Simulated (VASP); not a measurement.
Crystal: CeN.

```xyz
2
Lattice="0.0000 2.5055 2.5055 2.5055 0.0000 2.5055 2.5055 2.5055 0.0000" Properties=species:S:1:pos:R:3 pbc="T T T"
Ce    2.5055    2.5055    2.5055
N     0.0000    0.0000    0.0000
```

The cell was built by a generator and isn't the measured one.

```yaml
Program: VASP 6.6.1
Task: relaxation of cell and atoms
Functional: LDA
Potentials_or_basis: VASP PAW LDA potentials, release 64 (Ce, N)
Cutoff: 600 eV
k_mesh: 7 × 7 × 7
Occupations: fermi-dirac, width 0.05 eV
Spin: collinear spin, ferromagnetic start
Starting_moments: "[1.0, 0.0] μB"
Hubbard_terms: Ce f U = 5 eV
```

At the start: pressure -3.5 GPa; volume 15.73 Å³/atom.

**Question.** How do energy, volume and symmetry change on relaxing?

**Answer.** Over 3 steps the energy falls by 3.5 meV/atom and the volume is 15.42 Å³/atom (-1.9 %); space group Fm-3m (No. 225, to 0.05 Å); moment 0.00 μB per cell.

The path:
| step | energy change (eV) | largest force (eV/Å) | pressure (GPa) | volume (Å³) |
| --- | --- | --- | --- | --- |
| 1 | 0.0000 | 0.0000 | -3.52 | 31.46 |
| 2 | 0.0103 | 0.0000 | 6.13 | 29.91 |
| 3 | -0.0069 | 0.0000 | -0.05 | 30.84 |

Final structure:
```xyz
2
Lattice="0.0000 2.4891 2.4891 2.4891 0.0000 2.4891 2.4891 2.4891 0.0000" Properties=species:S:1:pos:R:3 pbc="T T T"
Ce    2.4891    2.4891    2.4891
N     0.0000    0.0000    0.0000
```

Caveat: the magnetic or orbital state may not be the lowest.

Cost: the LDA+U cell relaxation behind this (2 atoms in its input) took 59 s on one MPI rank of Intel Xeon 6975P-C (Granite Rapids). Launch command: `mpirun -np 1 vasp_std > vasp.out`. The host was shared with other jobs.
